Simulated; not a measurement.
# F started in the widest void in zincblende ZnS, 65 atoms, charge 0

Theory: DFT, PBEsol, PAW, plane waves.

Command:

```sh
dft run in.yaml --threads 8 --pin off --max-ram 118750MiB --runs-dir r --events-out ev --progress --plain --backend cuda --devices 0,
```

The input less its lattice and atoms (starting moments on atoms near the defect: 1 μB in all):

```yaml
crystal:
  symmetry: { detect: false }
kpoints:
  mp_grid: { grid: [1, 1, 1], shift: [0.25, 0.25, 0.25] }
hamiltonian:
  xc: pbesol
magnetization:
  spin_polarized: true
scf:
  occupations: { method: fermi_dirac, width: 0.01 }
relax:
  f_tol: 0.03
  max_steps: 80
  escape_saddle: false
  adjacent_minimum: "off"
output:
  forces: true
  eigenvalues: true
  populations: true
```

Start:

```xyz
65
Lattice="10.7125 0.0000 0.0000 0.0000 10.7125 0.0000 0.0000 0.0000 10.7125" Properties=species:S:1:pos:R:3 pbc="T T T"
Zn   10.6841    0.0150   10.6934
Zn    0.0045    0.0379    5.3432
Zn    0.0001    5.3711    0.0085
Zn   10.7088    5.3495    5.3749
Zn    5.3544   10.7046    0.0048
Zn    5.3525   10.6859    5.3547
Zn    5.3437    5.3584    0.0070
Zn    5.3289    5.3475    5.3626
Zn    2.6685    2.6449   10.6927
Zn    2.6680    2.6480    5.3691
Zn    2.6688    8.0380   10.6905
Zn    2.6840    8.0421    5.3559
Zn    8.0368    2.6459    0.0061
Zn    8.0379    2.6971    5.3329
Zn    8.0368    8.0241   10.6880
Zn    8.0515    8.0051    5.3833
Zn    2.6837    0.0214    2.7392
Zn    2.6510    0.0250    8.0577
Zn    2.7162    5.3741    2.6951
Zn    2.6528    5.3632    8.0755
Zn    8.0369    0.0121    2.7151
Zn    7.9842   10.7057    8.0268
Zn    7.9989    5.3814    2.6493
Zn    8.0256    5.3525    8.0568
Zn   10.6800    2.6506    2.6440
Zn    0.0167    2.6550    7.9944
Zn   10.7012    8.0395    2.6766
Zn   10.7014    8.0183    8.0505
Zn    5.3591    2.7016    2.7130
Zn    5.3540    2.6711    8.0170
Zn    5.3428    8.0164    2.6939
Zn    5.2870    8.0334    8.0533
S     1.3265    1.3335    1.3587
S     1.3343    1.3313    6.6959
S     1.3291    6.6774    1.3368
S     1.3611    6.6661    6.6933
S     6.7069    1.3314    1.3861
S     6.7049    1.3305    6.7040
S     6.7252    6.6418    1.3713
S     6.7012    6.6681    6.7001
S     4.0124    3.9956    1.3479
S     4.0268    3.9815    6.6916
S     4.0295    9.3712    1.3085
S     4.0343    9.3909    6.7221
S     9.3674    4.0186    1.3366
S     9.3438    4.0410    6.6829
S     9.3639    9.4023    1.3416
S     9.3618    9.3223    6.6717
S     3.9682    1.3105    3.9974
S     4.0098    1.3434    9.3606
S     4.0277    6.6986    4.0117
S     4.0076    6.6782    9.3491
S     9.3854    1.3425    4.0335
S     9.3353    1.3406    9.3617
S     9.3926    6.6825    4.0390
S     9.3542    6.6739    9.4084
S     1.3113    3.9871    4.0225
S     1.3408    4.0272    9.3972
S     1.4004    9.3816    4.0529
S     1.3301    9.4089    9.3870
S     6.6878    3.9873    4.0274
S     6.7220    4.0036    9.3644
S     6.6756    9.3785    4.0145
S     6.6747    9.3926    9.3733
F     5.3566    5.3399    8.0156
```

Steps:

```tsv
step	energy less the first (eV)	largest force component (eV/Å)
start	0.000	1.436
1	-0.720	0.685
2	-1.027	0.390
3	-1.092	0.181
4	-1.155	0.183
5	-1.191	0.204
6	-1.262	0.395
7	-1.335	0.284
8	-1.432	0.370
9	-1.550	0.284
10	-1.624	0.174
11	-1.666	0.137
12	-1.706	0.085
13	-1.735	0.177
14	-1.813	0.254
15	-1.983	0.318
16	-2.159	0.204
17	-2.199	0.021
18	-2.199	0.022
```

A structure on the way, about -1.03 eV from the start:

```xyz
65
Lattice="10.7125 0.0000 0.0000 0.0000 10.7125 0.0000 0.0000 0.0000 10.7125" Properties=species:S:1:pos:R:3 pbc="T T T"
Zn   10.7066   10.6994    0.0146
Zn   10.7061    0.0045    5.3422
Zn   10.7113    5.3417    0.0042
Zn    0.0048    5.3398    5.3650
Zn    5.3425   10.6904    0.0098
Zn    5.3511   10.7030    5.3748
Zn    5.3453    5.3478   10.6633
Zn    5.3352    5.3390    5.4089
Zn    2.6792    2.6701   10.7112
Zn    2.6244    2.6261    5.3138
Zn    2.6052    8.0886    0.0768
Zn    2.6588    8.0302    5.3653
Zn    8.0959    2.5933    0.0687
Zn    8.0283    2.6895    5.3602
Zn    8.0320    8.0214   10.7004
Zn    8.1337    8.1158    5.2797
Zn    2.6706    0.0057    2.7040
Zn    2.6767   10.7121    8.0567
Zn    2.6825    5.3442    2.6897
Zn    2.7296    5.3588    8.0575
Zn    8.0265   10.7047    2.6826
Zn    8.0013    0.0087    8.0434
Zn    8.0004    5.3597    2.6519
Zn    7.9806    5.3312    8.0551
Zn    0.0035    2.6663    2.6705
Zn    0.0016    2.6708    8.0350
Zn   10.6977    8.0304    2.6764
Zn    0.0013    8.0246    8.0351
Zn    5.3522    2.6931    2.6867
Zn    5.3461    2.7409    8.0281
Zn    5.3357    8.0197    2.6834
Zn    5.3119    7.9894    8.0611
S     1.3333    1.3236    1.3395
S     1.3127    1.3058    6.7014
S     1.3070    6.6793    1.3706
S     1.3391    6.6802    6.7074
S     6.6735    1.3088    1.3622
S     6.6816    1.3477    6.6971
S     6.6736    6.6938    1.3216
S     6.7918    6.8021    6.5842
S     4.0127    4.0145    1.3329
S     3.9102    3.9239    6.6112
S     3.9994    9.3826    1.3720
S     4.0050    9.3580    6.7035
S     9.3756    4.0078    1.3591
S     9.3639    4.0117    6.7079
S     9.3571    9.3583    1.3457
S     9.3798    9.3910    6.7119
S     4.0217    1.3171    4.0108
S     4.0262    1.3393    9.3765
S     4.0086    6.6855    4.0332
S     3.8975    6.7886    9.5009
S     9.3590    1.3302    4.0149
S     9.3889    1.3078    9.3739
S     9.3750    6.6689    4.0007
S     9.3653    6.6811    9.3675
S     1.3172    4.0059    3.9997
S     1.3394    4.0077    9.3698
S     1.3165    9.3570    4.0139
S     1.3109    9.3767    9.3771
S     6.6871    4.0222    4.0255
S     6.7831    3.8946    9.4954
S     6.6793    9.3681    4.0117
S     6.6812    9.3520    9.3719
F     5.5659    5.4888    7.9305
```

End:

```xyz
65
Lattice="10.7125 0.0000 0.0000 0.0000 10.7125 0.0000 0.0000 0.0000 10.7125" Properties=species:S:1:pos:R:3 pbc="T T T"
Zn   10.6720   10.6717    0.0013
Zn   10.6916   10.6900    5.3387
Zn    0.0136    5.3212   10.7069
Zn   10.6749    5.3162    5.3544
Zn    5.3185    0.0139   10.7096
Zn    5.3145   10.6779    5.3558
Zn    5.4116    5.4131   10.6238
Zn    5.3213    5.3234    5.3044
Zn    2.6638    2.6656   10.7113
Zn    2.6561    2.6548    5.3417
Zn    2.6201    8.0224   10.7097
Zn    2.6638    8.0276    5.3544
Zn    8.0211    2.6183   10.7079
Zn    8.0264    2.6667    5.3539
Zn    7.9178    7.9223   10.6127
Zn    8.0212    8.0242    5.3015
Zn    2.6523   10.6903    2.6634
Zn    2.6670   10.6763    8.0075
Zn    2.6634    5.3167    2.6518
Zn    2.6223    5.3192    8.0071
Zn    8.0282   10.6750    2.6472
Zn    8.0250    0.0129    8.0045
Zn    8.0239    5.3164    2.6985
Zn    7.9327    5.4142    8.1046
Zn   10.6897    2.6527    2.6622
Zn   10.6775    2.6654    8.0024
Zn   10.6717    8.0273    2.6462
Zn    0.0127    8.0204    8.0072
Zn    5.3169    2.6669    2.6508
Zn    5.3235    2.6225    8.0109
Zn    5.3170    8.0240    2.7035
Zn    5.4155    7.9326    8.1017
S     1.3102    1.3090    1.3206
S     1.3158    1.3100    6.6746
S     1.3129    6.6684    1.3476
S     1.3129    6.6672    6.6503
S     6.6668    1.3112    1.3484
S     6.6673    1.3127    6.6510
S     6.6624    6.6639    1.4495
S     6.6717    6.6713    6.5566
S     4.0121    4.0145    1.2971
S     3.9921    3.9893    6.6756
S     3.9886    9.3474    1.3230
S     4.0141    9.3205    6.7045
S     9.3491    3.9875    1.3209
S     9.3222    4.0132    6.7018
S     9.3105    9.3112    1.2867
S     9.3497    9.3479    6.6726
S     3.9877    1.3120    3.9982
S     3.9653    1.3135    9.3558
S     3.9620    6.6679    4.0014
S     3.8692    6.6688    9.3555
S     9.3485    1.3102    3.9976
S     9.3737    1.3117    9.3547
S     9.3729    6.6669    3.9986
S     9.4696    6.6673    9.3534
S     1.3125    3.9857    3.9999
S     1.3121    3.9644    9.3543
S     1.3104    9.3460    3.9951
S     1.3115    9.3705    9.3556
S     6.6679    3.9633    4.0003
S     6.6709    3.8724    9.3592
S     6.6667    9.3757    3.9997
S     6.6661    9.4733    9.3497
F     6.6695    6.6770    9.3615
```

Self-consistency was reached.

Time: 34 s of wall time on one NVIDIA GB300 with 8 processor threads, on a host shared with other runs; peak host memory 2.1 GiB.

Q: How much energy did the relaxation gain, and which atom moved most?

A: 2.20 eV in 18 steps, from a start with small random displacements (neighbours that lie too close to an added atom are first pushed off); atom 65 (F) moved 2.31 Å, the median atom 0.05 Å (drift of the whole cell removed).

The moment started at 1 μB and ended at 0.6 μB; no other spin state is shown. The one k point has no symmetry partners, which can distort the end along one axis.
